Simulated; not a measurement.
Structures of SiRu3: which is lowest?

Plane-wave DFT with scalar-relativistic PAW potentials, cutoff 420 eV, Γ-centred meshes chosen by cell and gap, Gaussian smearing with energies taken to zero width. Every cell was relaxed (cell and atoms) in a run of its own, within the symmetry of its start. Functional: PBE.

Relaxed structures (starts from databases or built by putting these elements on another compound's sites):
A. Fm-3m, 4 atoms in the computed cell, a = 6.016 Å; sites (symmetry × multiplicity) Si m-3m × 4, Ru -43m × 8 + m-3m × 4; start: built
B. Pm-3n, 8 atoms in the computed cell, a = 4.794 Å; sites (symmetry × multiplicity) Si m-3. × 2, Ru -4m.2 × 6; start: built

Rank them by energy. Could pressure change the order?

| structure | group | E − E(lowest) (meV/atom) | V (Å³/atom) | gap on mesh (eV) |
| --- | --- | --- | --- | --- |
| A | Fm-3m | 0.0 | 13.61 | 0.00 |
| B | Pm-3n | 110 | 13.77 | 0.00 |

A is lowest, 110 meV/atom under B. The lowest is also the densest of these, so pressure wouldn't bring one of the others in at first order. Other structures may lie lower than all of these, and vibrations aren't counted.

Time and hardware: of two timed runs behind this (PBE cell relaxation; inputs of 4 to 8 atoms), the shorter took 44 s of wall time and the longer 2.4 min, on one thread of Intel Xeon Platinum 8259CL (Skylake/Cascade Lake). The hosts were shared, so the times are rough. The program was a development build.
